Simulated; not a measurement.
# BiPd: the change of pressure with volume per atom

Plane-wave density functional theory, PAW datasets, Gaussian smearing 0.05 eV: one cell in which all forces lie under 0.002 eV/angstrom; stress (xx yy zz yz xz xy) and pressure positive in compression; site moments are of spin alone; formation energy from the elements run alike, uncorrected. The results are calculated, by an electronic-structure code.

Cell of the first row (space group F-43m, No. 216):
```
BiPd
1.0
      0.0000     2.7979     2.7979
      2.7979     0.0000     2.7979
      2.7979     2.7979     0.0000
Pd Bi
1 1
Direct
  0.00000 0.00000 0.00000
  0.25000 0.25000 0.25000
```

Settings of every row: paw set soft_2; functional PBE; spin treatment none; moment partition spheres; spin axis none; wave cutoff 420 eV; k mesh 6x6x6; SCF start atoms; lower state search light; symmetry use detected.

Atom first moment, atom hubbard u: 0 on all atoms.

Limits: coarse k-point mesh; no spin-orbit coupling, which can matter with elements this heavy; the cell comes from a prototype or a list of computed structures and needn't be the stable phase.

| row | volume per atom (Å³) | pressure (GPa) |
| --- | --- | --- |
| 1 | 21.903 | 41.49 |
| 2 | 24.531 | ? |
| 3 | 27.475 | 6.99 |
| 4 | 30.163 | -0.01 |
| 5 | 30.353 | -0.37 |

Question: what pressure should row 2 give?

Worked fit of pressure. Take u = (V_r/V)^(2/3) − 1 with V_r = 28.819 Å³ an atom, which is twice the finite (Eulerian) strain; such expansions in the strain, on which the Birch-Murnaghan equation of state is built, carry the rest volume and the bulk modulus. The shown rows have u = 0.20074, 0.03235, -0.02993, -0.03398. Least squares give pressure = 2.963 + 111.535 × u + 400.46 × u² GPa; a straight line predicts inner rows, each left out in turn, worse (root mean square 3.3 against 0.098 GPa). The rows lie off it by 0.00, 0.00, 0.01, -0.01. The withheld row has u = 0.11338, so the fit gives 2.963 + 111.535 × (0.11338) + 400.46 × (0.11338)² = 20.76 GPa.

The calculation gave 19.87 GPa. The fit lies 0.89 GPa (4.5 % of the value, 2.1 % of the column's range) above it; its largest miss of a shown row is 0.01 GPa.

Timing: 5 timed runs behind this (PBE single point; inputs of 2 atoms) took 0.74 to 0.96 s of wall time each (median 0.82 s), on 2 threads of Arm Neoverse V2. Launch command: `dft run input.yaml --threads 2 --pin off --max-ram 2662MiB --backend cpu --events-out ev --progress --plain --runs-dir out`. The hosts were shared, so the times are rough. The program was a development build.
